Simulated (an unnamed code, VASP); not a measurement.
# BiSb (buckled honeycomb sheet of SbBi) in two plane-wave programs

Aim: how closely do two programs agree when they are given the same cell, functional and k mesh? Of the first pair: The structure shown is the start of the unnamed-code relaxation below; VASP solves that cell, so the two are compared at the walk's first step.

Program: the unnamed code. Level of theory: plane waves, with VASP 6.6.1 beside it; PBE. Results are calculated unless marked as measured.

### Step 1. Set-up

The cell holds 2 atoms: 1 Sb and 1 Bi. Its edges and angles: a = 4.339 Å, b = 4.339 Å, c = 14.400 Å, α = 90.0°, β = 90.0°, γ = 120.0°. As first built, before any earlier steps moved the atoms or strained the cell (in the runner's words): own sheet built from covalent radii; start for a relaxation. Vacuum lies along c.

### Step 2. The unnamed code: relaxation, PBE

The unnamed code runs on its default PAW (the set named soft_2) files.

The two programs are compared at the cell with which this relaxation starts, whose forces are those of its first step.

input.yaml

```yaml
crystal:
  lattice:
    - [4.339435, 0.0, 0.0]
    - [-2.169718, 3.758061, 0.0]
    - [0.0, 0.0, 14.4]
  atoms:
    - { symbol: Sb, position: [0.33333333, 0.66666667, 0.54861111] }
    - { symbol: Bi, position: [0.66666667, 0.33333333, 0.45138889] }
kpoints:
  mp_grid: { grid: [5, 5, 1] }
scf:
  occupations: { method: fermi_dirac, width: 0.05 }
  max_iter: 100
hamiltonian:
  xc: pbe
relax:
  adjacent_minimum: "off"
  f_tol: 0.05
  max_steps: 40
  cell: { fix: [c, alpha, beta] }
```

The run is started by

```sh
> dft run input.yaml --threads 4 --pin off --max-ram 10240MiB --backend cpu --events-out ev --progress --plain --runs-dir out
```

Numbers of over 12 decimals in the logs are rounded to 6 here.

The log of the run:

```text
Engine: dft, x86_64-unknown-linux-gnu
Pseudopotentials: kind: paw
Pseudopotential: Sb, paw, valence charge 15, recommended cutoff 420 eV (normal), Sb.paw
Pseudopotential: Bi, paw, valence charge 15, recommended cutoff 420 eV (normal), Bi.paw
Functional definition: PBE
  parameter kappa = 0.804
  parameter beta = 0.066725
  exchange = pbe_x(kappa = kappa, mu = beta*pi^2/3)
  correlation = pbe_c(beta = beta)
Crystal: 2 atoms, lattice volume = 234.833 Å³
Basis set: ecut = 420 eV, 4603 PW (Γ), exchange–correlation on 60×60×200 points (8 copies of the dense FFT grid, shifted against one another)
Bands: 19, of which v1, the nominal top of the filled ones, is band 15 counted from 1 (14 counted from 0)
Symmetry: 6 space group operations
Space group: P3m1 (ITA 156), of the structure as read, at distance tolerance 6.2e-5 Å
k-points: 5 of 25 (time reversal used)
Non-local potential: Sb, projectors of the file, l = 0: 2, l = 1: 2, l = 2: 2, l = 3: 2
Non-local potential: Bi, projectors of the file, l = 0: 2, l = 1: 2, l = 2: 2, l = 3: 2
PAW form: soft (Blöchl's): semilocal exchange-correlation on the pseudo side does not see the compensation charge
PAW one-centre angular grid: Sb, 590 points (default); XC on 64 Gauss nodes
PAW one-centre angular grid: Bi, 590 points (default); XC on 64 Gauss nodes
Initial density: superposition of atomic densities (neutral atoms: chi_scale 0, normalization atom), corrected by the library's trained network
Initial wavefunctions: pseudopotential atomic-orbital guess
Functional: x = pbe(κ = 0.804, μ = 0.219515), c = pbe(β = 0.066725)
SCF iter   1: F=—  HF=-18880.552368 eV  |F-HF|=—  |Δ(HF+E_count)|=         —  Δρ=1.28e-3  dr2=3.73e-2  ethr=1.77e-3  ⟨swp⟩=7.0  Hψ=564  notcnv=0
preconditioner: auto → LDOS  [insulator: Δε(μ)=0.234 eV  Ē_g=8.206 eV  σ=0.050 eV  W_gap=0.82  n_scr=38 (ndim 8)  ℏωp=7.7 eV  f_vac=0.636  D(μ)=0.36/eV (n_scr^D=2)  ε∞_Penn≈1.9  β→1.0]
SCF iter   2: F=—  HF=-18880.557501 eV  |F-HF|=—  |Δ(HF+E_count)|=   5.13e-3  Δρ=1.81e-3  dr2=4.63e-2  ethr=1.24e-4  ⟨swp⟩=3.4  Hψ=239  notcnv=0
SCF iter   3: F=—  HF=-18880.550737 eV  |F-HF|=—  |Δ(HF+E_count)|=   6.76e-3  Δρ=3.74e-4  dr2=1.92e-3  ethr=1.24e-4  ⟨swp⟩=3.6  Hψ=187  notcnv=0
SCF iter   4: F=—  HF=-18880.550509 eV  |F-HF|=—  |Δ(HF+E_count)|=   2.28e-4  Δρ=1.54e-4  dr2=7.82e-5  ethr=6.41e-6  ⟨swp⟩=2.8  Hψ=156  notcnv=0
SCF iter   5: F=—  HF=-18880.550507 eV  |F-HF|=—  |Δ(HF+E_count)|=   2.35e-6  Δρ=2.94e-5  dr2=2.36e-6  ethr=2.61e-7  ⟨swp⟩=2.0  Hψ=161  notcnv=0
SCF iter   6: F=—  HF=-18880.550508 eV  |F-HF|=—  |Δ(HF+E_count)|=   6.94e-7  Δρ=9.33e-6  dr2=2.07e-7  ethr=7.87e-9  ⟨swp⟩=2.0  Hψ=171  notcnv=0
SCF iter   7: F=-18880.550508 eV  HF=-18880.550508 eV  |F-HF|=1.08e-8  |Δ(HF+E_count)|=   1.33e-7  Δρ=2.26e-6  dr2=1.30e-8  ethr=3.33e-10  ⟨swp⟩=5.6  Hψ=369  notcnv=0
SCF 1 converged in 7 iterations: F = -18880.550508 eV  dr2 = 1.30e-8
  greatest PAW one-centre occupation: 0.996 electrons in one spin orbital (limit 2), on the Sb atom at site 0 (counted from 0), in its partial waves of l = 2
relax step   1: F+E_penalty+E_count = -18880.55050782 eV  Δ(F+E_penalty+E_count) = +0.000e0 eV  max|allowed force component| = 1.845e0 eV/Å  Δτ_max = 0.0000 Å  P = +1.246 GPa  Ω = 234.833 Å³  fix = [c, alpha, beta]  reactions: c +1.760 GPa  (7 SCF iters, dr2 threshold 1.00e-7 eV, accepted)
[...]
relax step   3: F+E_penalty+E_count = -18880.78171930 eV  Δ(F+E_penalty+E_count) = -8.962e-2 eV  max|allowed force component| = 7.807e-2 eV/Å  Δτ_max = 0.0662 Å  P = -0.252 GPa  Ω = 232.259 Å³  energy of the carried Pulay correction = +1.422e-4 eV  fix = [c, alpha, beta]  reactions: c -0.091 GPa  (7 SCF iters, dr2 threshold 2.00e-7 eV, accepted)
[...]
relax step   4: F+E_penalty+E_count = -18880.78680682 eV  Δ(F+E_penalty+E_count) = -5.088e-3 eV  max|allowed force component| = 3.938e-2 eV/Å  Δτ_max = 0.0013 Å  P = -0.049 GPa  Ω = 228.670 Å³  energy of the carried Pulay correction = +3.429e-4 eV  fix = [c, alpha, beta]  reactions: c +0.043 GPa  (5 SCF iters, dr2 threshold 2.00e-7 eV, accepted)
[...]
relax step   5: F+E_penalty+E_count = -18880.78787104 eV  Δ(F+E_penalty+E_count) = -1.064e-3 eV  max|allowed force component| = 1.016e-2 eV/Å  Δτ_max = 0.0058 Å  P = +0.005 GPa  Ω = 226.424 Å³  energy of the carried Pulay correction = +4.702e-4 eV  fix = [c, alpha, beta]  reactions: c +0.010 GPa  (7 SCF iters, dr2 threshold 2.27e-8 eV, accepted)
[...]
relax step   6: F+E_penalty+E_count = -18880.78739463 eV  Δ(F+E_penalty+E_count) = +4.764e-4 eV  max|allowed force component| = 1.024e-2 eV/Å  Δτ_max = 0.0000 Å  P = +0.006 GPa  Ω = 226.424 Å³  fix = [c, alpha, beta]  reactions: c +0.010 GPa  stress off target by 3.63e-3 GPa on what of the cell is left free  SCF on the basis re-selected at this cell (its energy is not comparable with the rows above)  (7 SCF iters)
basis re-selected at this cell: Δ(F+E_penalty+E_count) = +4.764e-4 eV, ΔP = +0.000 GPa vs the last step (what re-selecting the basis moved, of the pressure what is left beyond the Pulay correction that the steps carried, after the strain that the cell walked since its last selection, with what the two solves' SCF thresholds leave and, on support functions, any second-order correction that the steps lacked; it is no m [...]
SCF converged after 7 iterations
Free energy (F): -18880.787395 eV
Harris-Foulkes:  -18880.787395 eV  (|F-HF|=2.55e-11)
Internal energy: -18880.787387 eV  (E = F + TS)
E sigma→0 (E₀):  -18880.787391 eV
Entropy (-TS):   -0.000008 eV (-0.004 meV/atom)
Fermi energy:    -0.011535 eV
--- Per-component energies (eV) ---
  E_band       = -568.924670
  E_kinetic    = 508.276715
  E_local      = -10555.705221  (includes V_loc(G=0)·N_el)
  E_nonlocal   = 921.303872
  E_hartree    = 4788.078161
  E_xc         = -288.303625
  E_vxc        = -238.496086  (∫ρ·V_xc dr)
  E_paw        = -15238.564042  (= ΣΔE_a)
  E_vpaw       = -780.459843  (= ΣTr[D̂ρ^β])
  E_aug_tail   = -0.000437  (compensation charges beyond the density's cutoff)
  E_ewald      = 984.127190
  E_smearing   = -0.000008  (= −TS)
  E_closure    = -0.000000  (closes the sum)
  Σ components = -18880.787395   (vs F -18880.787395, Δ=0.00e0)
--- Forces (eV/Å), atoms counted from 1 ---
  atom   1  Sb    -0.00000000     0.00000000     0.01023896
  atom   2  Bi     0.00000000    -0.00000000    -0.01023901
  max |Σ_I F_I| component: 4.73e-8 eV/Å
--- Stress (GPa, compression-positive) ---
        0.003631      -0.000000       0.000000
        0.000000       0.003631      -0.000000
        0.000000      -0.000000       0.010080
  P = ⅓ Tr σ = 0.0058 GPa (0.058 kbar)
--- Relaxed structure (5 steps of the walk, 5 accepted, 1 SCFs on fresh bases) ---
  F+E_penalty+E_count = -18880.78739463 eV   max|allowed force component| = 1.024e-2 eV/Å   (the final SCF, on the basis selected at the relaxed cell)
  cell:  # Å, volume = 226.4240 Å³
    - [4.261031, 2.8345939226615654e-7, 0]
    - [-2.130516, 3.690161, 0]
    - [0, 0, 14.4]
  atoms:
    - { symbol: Sb, position: [0.333333, 0.666667, 0.557857] }
    - { symbol: Bi, position: [0.666667, 0.333333, 0.442143] }
```

Elapsed: 3 s, on 4 threads of Intel Xeon Platinum 8488C (Sapphire Rapids), shared host; peak memory 0.54 GiB.

### Step 3. VASP: single point, PBE, start cell, pair 1

The same cell, functional, mesh and smearing now go to VASP, with its own data sets.

Lines of VASP's logs that name or quote its potential files are left out.

INCAR

```
SYSTEM = BiSb
PREC = Accurate
ENCUT = 400
EDIFF = 1E-06
NELM = 120
ISMEAR = -1
SIGMA = 0.05
LREAL = .FALSE.
ALGO = Normal
GGA = PE
NBANDS = 16
LORBIT = 11
LWAVE = .FALSE.
LCHARG = .FALSE.
ISIF = 2
LASPH = .TRUE.
GGA_COMPAT = .FALSE.
EFERMI = MIDGAP
```

POSCAR

```
BiSb
1.0
    4.3394350000      0.0000000000      0.0000000000
   -2.1697180000      3.7580610000      0.0000000000
    0.0000000000      0.0000000000     14.4000000000
Sb Bi
1 1
Direct
    0.3333334101      0.6666666667      0.5486111111
    0.6666665899      0.3333333333      0.4513888889
```

KPOINTS

```
Automatic mesh
0
Gamma
5 5 1
0 0 0
```

Potentials, in the order of the species: Sb and Bi_d (PBE family, release 64).

The run is started by

```sh
> mpirun -np 1 vasp_std
```

The log of the run:

```text
[banner, memory and clock lines left out]
running    1 mpi-ranks, on    1 nodes
 distrk:  each k-point on    1 cores,    1 groups
 distr:  one band on    1 cores,    1 groups

 POSCAR found type information on POSCAR SbBi
 POSCAR found :  2 types and       2 ions
 LDA part: xc-table for (Slater+PW92), standard interpolation
 POSCAR, INCAR and KPOINTS ok, starting setup
 FFT: planning ... GRIDC
 FFT: planning ... GRID_SOFT
 FFT: planning ... GRID
 WAVECAR not read
 entering main loop
       N       E                     dE             d eps       ncg     rms          rms(c)
DAV:   1     0.111861899006E+03    0.11186E+03   -0.79013E+03   192   0.768E+02
DAV:   2     0.345667633466E+00   -0.11152E+03   -0.10932E+03   192   0.223E+02
DAV:   3    -0.737074035745E+01   -0.77164E+01   -0.76984E+01   200   0.703E+01
DAV:   4    -0.760882845542E+01   -0.23809E+00   -0.23807E+00   240   0.127E+01
DAV:   5    -0.761341985912E+01   -0.45914E-02   -0.45914E-02   256   0.119E+00    0.254E+00
DAV:   6    -0.753541980862E+01    0.78000E-01   -0.22098E-01   208   0.216E+00    0.147E+00
DAV:   7    -0.752048791972E+01    0.14932E-01   -0.57099E-02   208   0.118E+00    0.679E-01
DAV:   8    -0.751924872852E+01    0.12392E-02   -0.10332E-02   248   0.546E-01    0.139E-01
DAV:   9    -0.751902696942E+01    0.22176E-03   -0.17402E-03   200   0.227E-01    0.734E-02
DAV:  10    -0.751892366226E+01    0.10331E-03   -0.81678E-04   200   0.132E-01    0.382E-02
DAV:  11    -0.751890640454E+01    0.17258E-04   -0.10069E-04   192   0.623E-02    0.187E-02
DAV:  12    -0.751889396598E+01    0.12439E-04   -0.67026E-05   184   0.305E-02    0.116E-02
DAV:  13    -0.751899362375E+01   -0.99658E-04   -0.29607E-05   176   0.232E-02    0.699E-03
DAV:  14    -0.751904580443E+01   -0.52181E-04   -0.61957E-06   184   0.114E-02    0.841E-03
DAV:  15    -0.751908685786E+01   -0.41053E-04   -0.53330E-06   200   0.910E-03    0.247E-03
DAV:  16    -0.751910096282E+01   -0.14105E-04   -0.67106E-07   168   0.430E-03    0.115E-03
DAV:  17    -0.751910968935E+01   -0.87265E-05   -0.87719E-07   136   0.215E-03    0.840E-04
DAV:  18    -0.751911157532E+01   -0.18860E-05   -0.23758E-07   168   0.137E-03    0.449E-04
DAV:  19    -0.751911205463E+01   -0.47930E-06   -0.66136E-08   136   0.653E-04
   1 F= -.75191121E+01 E0= -.75153668E+01  d E =-.749060E-02
```

Hardware: 1 MPI rank of Intel Xeon Platinum 8488C (Sapphire Rapids), shared host.

OUTCAR, selected parts (step 3):

```text
ion  position               nearest neighbor table
   1  0.333  0.667  0.549-   2 2.87   2 2.87   2 2.87
   2  0.667  0.333  0.451-   1 2.87   1 2.87   1 2.87

  LATTYP: Found a hexagonal cell.
 ALAT       =     4.3394350000
 C/A-ratio  =     3.3184043545

 Subroutine GETGRP returns: Found  6 space group operations
 (whereof  6 operations were pure point group operations)

The static configuration has the point symmetry C_3v.

 Found      5 irreducible k-points:

   k-points           NKPTS =      5   k-points in BZ     NKDIM =      5   number of bands    NBANDS=     16

   dimension x,y,z NGX =    28 NGY =   28 NGZ =   96
   dimension x,y,z NGXF=    56 NGYF=   56 NGZF=  192

   ENCUT  =  400.0 eV  29.40 Ry    5.42 a.u.   7.08  7.08 23.48*2*pi/ulx,y,z

   NELECT =      20.0000    total number of electrons

 k-points in reciprocal lattice and weights: Automatic mesh
   0.00000000  0.00000000  0.00000000       0.040
   0.20000000  0.00000000  0.00000000       0.240
   0.40000000  0.00000000  0.00000000       0.240
   0.20000000  0.20000000  0.00000000       0.240
   0.40000000  0.20000000  0.00000000       0.240

 average (electrostatic) potential at core
       1 -93.8462       2-112.1854

 E-fermi :  -1.4773

 k-point     1 :       0.0000    0.0000    0.0000
  band No.  band energies     occupation
    ...
      7      -8.2305      2.00000
      8      -2.3583      2.00000
      9      -2.3582      2.00000
     10      -1.5590      1.67360
     11      -1.4435      0.67477
     12       0.8497      0.00000
     13       0.8497      0.00000
     14       2.5841      0.00000
     15       2.8929      0.00000
     16       4.0877      0.00000

 k-point     2 :       0.2000    0.0000    0.0000
  band No.  band energies     occupation
    ...
      6     -13.5250      2.00000
      7      -8.5873      2.00000
      8      -4.0936      2.00000
      9      -2.9822      2.00000
     10      -1.6528      1.94195
     11      -0.4774      0.00000
     12       1.2019      0.00000
     13       1.6224      0.00000
     14       2.9823      0.00000
     15       3.2679      0.00000
    ...

 k-point     3 :       0.4000    0.0000    0.0000
  band No.  band energies     occupation
    ...
      6     -12.6667      2.00000
      7      -9.7498      2.00000
      8      -4.5256      2.00000
      9      -3.6594      2.00000
     10      -2.5458      2.00000
     11      -0.4695      0.00000
     12       1.5325      0.00000
     13       2.2056      0.00000
     14       3.7496      0.00000
     15       4.3213      0.00000
    ...

  Total        1.5207363      1.5207363      2.5449746     -0.0000002      0.0000000      0.0000000
  in kB       10.3754033     10.3754036     17.3633905     -0.0000014      0.0000000      0.0000000
  external PRESSURE =      12.7047324 kB  Pullay stress =       0.0000000 kB

  energy-cutoff  :      400.00
  volume of cell :      234.83
      direct lattice vectors                 reciprocal lattice vectors
     4.339435000  0.000000000  0.000000000     0.230444747  0.133047365  0.000000000
    -2.169718000  3.758061000  0.000000000     0.000000000  0.266094670  0.000000000
     0.000000000  0.000000000 14.400000000     0.000000000  0.000000000  0.069444444

 POSITION                                       TOTAL-FORCE (eV/Angst)
 -----------------------------------------------------------------------------------
     -0.00000      2.50537      7.90000         0.000000     -0.000000      1.839915
      2.16972      1.25269      6.50000        -0.000000      0.000000     -1.839915
 -----------------------------------------------------------------------------------
    total drift:                                0.000298     -0.000001      0.000780

  FREE ENERGIE OF THE ION-ELECTRON SYSTEM (eV)
  ---------------------------------------------------
  free  energy   TOTEN  =        -7.5191120546 eV

  energy  without entropy=       -7.5116214537  energy(sigma->0) =       -7.51536675

 total charge
# of ion       s       p       d       tot
------------------------------------------
    1        1.206   1.215   0.025   2.446
    2        1.519   1.443   9.914  12.876
--------------------------------------------------
tot          2.725   2.658   9.939  15.322

[... 2 further parts left out ...]
```

### Step 4. Comparison

Known differences besides the potentials themselves: the data sets hold 30 valence electrons in the unnamed code (on its default PAW (the set named soft_2) files) and 20 in VASP; the cutoff is 420 eV in the unnamed code and 400 eV in VASP. Total energies have different zeros and are not compared.

Forces (eV/Å; atoms numbered as in POSCAR):

| atom | unnamed code x, y, z | VASP x, y, z |
| --- | --- | --- |
| Sb1 | 0.000, 0.000, 1.845 | 0.000, 0.000, 1.840 |
| Bi2 | 0.000, 0.000, -1.845 | 0.000, 0.000, -1.840 |

The forces differ by 2.9 meV/Å r.m.s., which is 0.3 % of the r.m.s. force of 1.062 eV/Å (both taken over all components). Where the cell holds vacuum, a pressure given here is an average over it and none of the material.

### Step 5. The unnamed code: relaxation, PBE

This run makes the geometry at which the two programs are then compared.

The structure compared here is the end of the unnamed-code relaxation.

This is the run of step 2 again, met here at its other cell.

### Step 6. VASP: single point, PBE, cell relaxed in part, pair 2

The same cell, functional, mesh and smearing now go to VASP, with its own data sets.

INCAR: that of step 3 with these lines changed.

```diff
@@ -2,3 +2,3 @@
 PREC = Accurate
-ENCUT = 400
+ENCUT = 500
 EDIFF = 1E-06
```

POSCAR

```
BiSb
1.0
    4.2610307175      0.0000002835      0.0000000000
   -2.1305156043      3.6901607060      0.0000000000
    0.0000000000      0.0000000000     14.4000000000
Sb Bi
1 1
Direct
    0.3333333333      0.6666666667      0.5578574311
    0.6666666667      0.3333333333      0.4421425689
```

KPOINTS is that of step 3.

The run is started by

```sh
> mpirun -np 1 vasp_std
```

The log of the run:

```text
[... set-up lines as in an earlier step ...]
 entering main loop
       N       E                     dE             d eps       ncg     rms          rms(c)
DAV:   1     0.108842778450E+03    0.10884E+03   -0.86960E+03   200   0.921E+02
DAV:   2     0.401991602547E+00   -0.10844E+03   -0.10595E+03   184   0.218E+02
DAV:   3    -0.761412580779E+01   -0.80161E+01   -0.80015E+01   208   0.704E+01
DAV:   4    -0.784178815387E+01   -0.22766E+00   -0.22764E+00   248   0.126E+01
[...]
DAV:  17    -0.776600655714E+01   -0.68840E-05   -0.66654E-07   160   0.284E-03    0.412E-04
DAV:  18    -0.776600789834E+01   -0.13412E-05   -0.19347E-07   160   0.142E-03    0.242E-04
DAV:  19    -0.776600815590E+01   -0.25756E-06   -0.16763E-08   152   0.708E-04
   1 F= -.77660082E+01 E0= -.77660036E+01  d E =-.910635E-05
```

OUTCAR, selected parts (step 6):

```text
  Total       -0.0062614     -0.0062614      0.0571390      0.0000000     -0.0000000      0.0000000
  in kB       -0.0443060     -0.0443060      0.4043159      0.0000000     -0.0000000      0.0000000
  external PRESSURE =       0.1052347 kB  Pullay stress =       0.0000000 kB

 POSITION                                       TOTAL-FORCE (eV/Angst)
 -----------------------------------------------------------------------------------
     -0.00000      2.46011      8.03315         0.000000     -0.000000      0.045116
      2.13052      1.23005      6.36685        -0.000000      0.000000     -0.045116
 -----------------------------------------------------------------------------------
    total drift:                               -0.000000     -0.000000      0.000145

  FREE ENERGIE OF THE ION-ELECTRON SYSTEM (eV)
  ---------------------------------------------------
  free  energy   TOTEN  =        -7.7660081559 eV

  energy  without entropy=       -7.7659990495  energy(sigma->0) =       -7.76600360

[... 1 part as in an earlier step ...]

[... 2 further parts left out ...]
[key lines of the parts left out:]
E-fermi :  -0.9387
```

[end of part 1 of 2]

[Lines on the potential files, build, host, timing and source positions are cut from VASP's logs without a mark.]

[Logs are printed without paths, hosts, clocks, repeated set-up lines and the standing remarks that a program may print on its own settings, such as how far it seeks lower states.]

[Hosts, paths, dates, database ids (printed as entryN), source tags and the programs' standing remarks are cut or masked in the printed files.]

[VASP runs that did not converge can be left out without a line of their own.]
